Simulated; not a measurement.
GeF$_{2}$: frozen-core PAW against all-electron methods

```xyz
3
Lattice="0.0000 2.7704 2.7704 2.7704 0.0000 2.7704 2.7704 2.7704 0.0000" Properties=species:S:1:pos:R:3 pbc="T T T"
Ge    0.0000    0.0000    0.0000
F     1.3852    1.3852    1.3852
F     4.1556    4.1556    4.1556
```

Atoms are numbered in the order listed.

The structure comes from a relaxation in the same program, started in the fluorite type, and has space group Fm-3m. Whether it is a known phase or the ground state wasn't checked.

Levels of theory: DFT, PBE, PAW with the program's default frozen-core files, scalar-relativistic; DFT, PBE, all-electron LAPW, scalar-relativistic.

For PAW: a Γ-centred 11×11×11 k mesh, Fermi–Dirac smearing of 0.03 eV, cutoff 420 eV, no spin polarisation. LAPW targets a basis error of 0.5 meV/atom. The runs share mesh, smearing and spin set-up. Plane-wave (PAW) pressures include the program's estimate of the Pulay term.

Stress and pressure are positive in compression.

Levels count from the top of the valence band.

PAW results:

```csv
quantity,PAW
pressure (GPa),0.00
band gap (eV),3.811
highest filled level at U (eV),-0.090
lowest empty level at U (eV),4.764
highest filled level at W (eV),-0.042
lowest empty level at W (eV),5.484
highest filled level at X (eV),-0.318
lowest empty level at X (eV),3.811
```

Q: What does full-potential LAPW give for the same quantities?

A: 
| quantity | LAPW |
| --- | --- |
| pressure (GPa) | 0.02 |
| band gap (eV) | 3.806 |
| highest filled level at U (eV) | -0.090 |
| lowest empty level at U (eV) | 4.760 |
| highest filled level at W (eV) | -0.041 |
| lowest empty level at W (eV) | 5.481 |
| highest filled level at X (eV) | -0.318 |
| lowest empty level at X (eV) | 3.806 |

Of two timed runs behind this (inputs of 3 atoms), the shorter took 16 s of wall time and the longer 21 s, on one thread (processor not recorded). Launch command: `dft run input.yaml --threads 1 --pin off --max-ram 3072MiB --backend cpu --events-out ev --progress --plain --runs-dir out`. The program was a development build.
